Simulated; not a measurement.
# CrF₃: reading a single point

```xyz
4
Lattice="3.7786 0.0000 0.0000 0.0000 3.7786 0.0000 0.0000 0.0000 3.7786" Properties=species:S:1:pos:R:3 pbc="T T T"
Cr    0.0000    0.0000    0.0000
F     1.8893    0.0000    0.0000
F     0.0000    1.8893    0.0000
F     0.0000    0.0000    1.8893
```

Single point with PBEsol, with U_eff = 3.88 eV on Cr d (all-electron-ortho-atomic projectors), collinear spin. Cutoff 420 eV, PAW datasets, 6×6×6 Γ-centred k mesh, fermi-dirac filling (width 0.1 eV).

Magnetic state (reached from a saved solution, and it need not be the lowest): Cr1 up.

- Electronic structure: The gap is 1.93 eV, indirect or between spins (the least direct gap found is 2.51 eV). A semilocal functional usually gives too small a gap.
- Charges: Bader charges in e: Cr +2.09, F -0.70. In the mean Cr gives up most and F takes most.
- Forces: The forces vanish by the symmetry of the sites.
- Band edges: Within 0.7 eV of the edges, the states project mainly on Cr d (50 %) and F p (47 %) below the gap and on Cr d (82 %) above it.

Origin: a known structure type with other elements, at an estimated volume, so it need not be a known compound.

Time and hardware: the run behind this (4 atoms in its input) took 36 s of wall time on one thread (processor not recorded). The program was a development build.
